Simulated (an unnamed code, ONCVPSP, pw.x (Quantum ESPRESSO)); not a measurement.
## boron (B): does the ONCV potential hold in the solid?

* Element: boron
* Generator: ONCVPSP 4.0.1.1 (patched build)
* Type: optimised norm-conserving Vanderbilt (ONCV)
* Functional: PBE
* Relativity: scalar-relativistic
* Frozen core: [He]
* Valence charge: 3
* Reference configuration: 2s2 2p1
* Partial waves: 2s: rc 1.15 bohr, ncon 4, nbas 7, qcut 4.6 1/bohr, 2 projectors, debl 2.8 Ha; 2p: rc 2.50 bohr, ncon 4, nbas 8, qcut 6.1 1/bohr, 1 projector; d scattering state at 0.33 Ha: rc 2.05 bohr, ncon 3, nbas 6, qcut 4.1 1/bohr, 2 projectors, debl 0.3 Ha
* Local potential: polynomial inside 0.95 bohr (lpopt 5, dvloc0 4 Ha)
* Core correction: none

Crystal test: bcc B in pw.x 7.5, no spin, 18³ k-points, Fermi–Dirac smearing 0.01 Ry, cutoffs 75/300 Ry. The lattice is a test structure that the element need not adopt, and mesh and smearing are coarse.

pw.x input:

```
&control
  calculation='scf', prefix='x', pseudo_dir='./', outdir='./tmp', tstress=.true., disk_io='none'
/
&system
  ibrav=0, nat=1, ntyp=1, ecutwfc=75, ecutrho=300, nbnd=8,
  occupations='smearing', smearing='fd', degauss=0.01
/
&electrons
  conv_thr=1e-09, mixing_beta=0.4, electron_maxstep=70
/
ATOMIC_SPECIES
B 1.0 B.UPF
CELL_PARAMETERS angstrom
  -1.15592406 1.15592406 1.15592406
  1.15592406 -1.15592406 1.15592406
  1.15592406 1.15592406 -1.15592406
ATOMIC_POSITIONS crystal
B 0.0000 0.0000 0.0000
K_POINTS automatic
18 18 18 0 0 0
```

```bash
pw.x < B.scf.in > B.scf.out
```

**Question.** How does the run end?

**Answer.** It converges; the pressure is -4.90 GPa against -1.02 GPa from all-electron LAPW. The largest radius (2.50 bohr) exceeds half the bond length (1.89 bohr), so the spheres overlap, which is one possible source of error among others. This is a poor potential for the solid. The log shows:

```
Message from routine setup:
     using ibrav=0 with symmetry is DISCOURAGED, use correct ibrav instead
     lattice parameter (alat)  =       3.7835  a.u.
     unit-cell volume          =      41.6912 (a.u.)^3
     number of electrons       =         3.00
     number of Kohn-Sham states=            8
     kinetic-energy cutoff     =      75.0000  Ry
     charge density cutoff     =     300.0000  Ry
     scf convergence threshold =      1.0E-09
     Exchange-correlation= PBE
     number of k points=   195  Fermi-Dirac smearing, width (Ry)=  0.0100
     iteration #  1     ecut=    75.00 Ry     beta= 0.40
     total energy              =      -5.53932994 Ry
     estimated scf accuracy    <       0.00046343 Ry
     iteration #  2     ecut=    75.00 Ry     beta= 0.40
     total energy              =      -5.53958821 Ry
     estimated scf accuracy    <       0.00016006 Ry
     iteration #  3     ecut=    75.00 Ry     beta= 0.40
     total energy              =      -5.53959976 Ry
     estimated scf accuracy    <       0.00000037 Ry
     iteration #  4     ecut=    75.00 Ry     beta= 0.40
     total energy              =      -5.53959990 Ry
     estimated scf accuracy    <       0.00000003 Ry
     iteration #  5     ecut=    75.00 Ry     beta= 0.40
     the Fermi energy is    13.5823 ev
!    total energy              =      -5.53959990 Ry
     estimated scf accuracy    <          3.1E-10 Ry
     smearing contrib. (-TS)   =      -0.00104517 Ry
     The total energy is F=E-TS. E is the sum of the following terms:
     one-electron contribution =       4.11005341 Ry
     hartree contribution      =       0.01453274 Ry
     xc contribution           =      -2.16602439 Ry
     ewald contribution        =      -7.49711649 Ry
     convergence has been achieved in   5 iterations
          total   stress  (Ry/bohr**3)                   (kbar)     P=      -48.97
     Message from routine punch:
     Nothing written, as per user request (disk_io='none')
```

Time and hardware: one of the runs behind this, made with ONCVPSP, took 3.2 s (wall time) on one thread of Arm Neoverse N1. The command was `oncvpsp.x < B.dat > B.out`. The host was shared, so the time is rough.
